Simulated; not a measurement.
Theory: DFT PBE, scalar-relativistic, plane waves, PAW. All cells share a 420 eV cutoff and Γ-centred k meshes spaced at most about 0.3 Å⁻¹ (about 0.25 or finer for metals, 2π included). No spin polarisation in the final relaxations.

These are static total energies at zero pressure.

Compare these two cells of Hf3Si2, each relaxed at this level.

A. Space group P6/mmm (No. 191), hexagonal, a = 4.890 Å, c = 5.134 Å. Hf on a site of symmetry -6m2 is surrounded by 2 Si at 2.57 Å and 3 Hf at 2.82 Å; Hf on a site of symmetry 6/mmm has 6 Si at 2.82 Å; Si has 2 Hf at 2.57 Å, 3 Hf at 2.82 Å and 3 Si at 2.82 Å.

B. Space group P4/mmm (No. 123), tetragonal, a = 5.414 Å, c = 4.474 Å. Hf on a site of symmetry mmm has 2 Hf at 2.71 Å and 2 Si at 2.71 Å; around Hf on a site of symmetry 4/mmm lie 4 Hf at 2.71 Å; Si on its first site is surrounded by 2 Si at 2.24 Å; around Si on its second site lie 2 Si at 2.24 Å and 4 Hf at 2.71 Å.

Question: Which form is favoured at zero pressure, and by what margin per atom?

Answer: A is lower, by 0.74 eV/atom. A has space group P6/mmm (No. 191), 21.3 Å³/atom and no gap on its mesh; B has space group P4/mmm (No. 123), 26.2 Å³/atom and no gap. Counting Si atoms around Hf (those within 1.25 times the shortest such distance or 1.15 times the sum of covalent radii; a plus sign parts nearer from farther groups; the shortest distance is added where it is long for a bond; a slash parts the counts of unlike sites), A has Hf 2/6 and B has Hf 2/4+8 from 3.8 Å. B holds Si–Si chains (shortest 2.24 Å); in A the shortest Si–Si distance is 2.82 Å, near bonding range too. The denser one is the lower, and pressure would at first widen the difference. Even the lower one lies +0.48 eV/atom against the reference forms of the elements (uncorrected), so neither is stable at this level. Both come from invented guesses. A third cell relaxed alike, in P-3m1, lies 0.82 eV/atom below the lower of the two.

Spin–orbit coupling, which can matter for Hf, is left out. Cells relaxed within their symmetry can be saddle points.

Timing: 3 of the runs behind this (PBE cell relaxation; inputs of 5 atoms) took 1.7 to 3.9 min of wall time each, on one thread of Arm Neoverse V2. Launch command: `dft run input.yaml --threads 1 --pin off --max-ram 2560MiB --backend cpu --events-out ev --progress --plain --runs-dir out`. The hosts were shared with other jobs. The program was a development build.
